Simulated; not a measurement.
Two states of VF2

```yaml
crystal:
  lattice:
    - [4.96965, 0.00000, 0.00000]
    - [0.00000, 4.96965, 0.00000]
    - [0.00000, 0.00000, 3.26681]
  atoms:
    - { symbol: V, position: [0.00000, 0.00000, 0.00000] }
    - { symbol: V, position: [0.50000, 0.50000, 0.50000] }
    - { symbol: F, position: [0.30400, 0.30400, 0.00000] }
    - { symbol: F, position: [0.69600, 0.69600, 0.00000] }
    - { symbol: F, position: [0.80400, 0.19600, 0.50000] }
    - { symbol: F, position: [0.19600, 0.80400, 0.50000] }
```

Method: PBE; PAW, plane waves to 420 eV, 4×4×6 (shifted by 0.5, 0.5, 0 steps) mesh, fermi-dirac occupations (width 0.02 eV), atoms fixed.

State A: V1 up, V2 up (collinear spin). State B: V1 up, V2 down (collinear spin).

Task: Which state is lower, and how do they differ?

Result: State A is lower by 1.1 meV an atom at zero smearing.

```csv
state,free energy (meV/atom),largest moment in a small sphere (μB),net moment (μB/cell),gap on mesh (eV),pressure (GPa),largest force (eV/Å)
A,0.0,2.30,6.00,0.83,-4.4,0.10
B,1.1,2.27,0.00,1.30,-4.5,0.13
```

Origin: a known structure type with other elements, at an estimated volume, so it need not be a known compound. Caveats: an odd or shifted mesh can miss the band edges, so this level's true gap may be smaller.

Time and hardware: of two timed runs behind this (inputs of 6 atoms), the shorter took 38 s of wall time and the longer 40 s, on one thread (processor not recorded). The program was a development build.
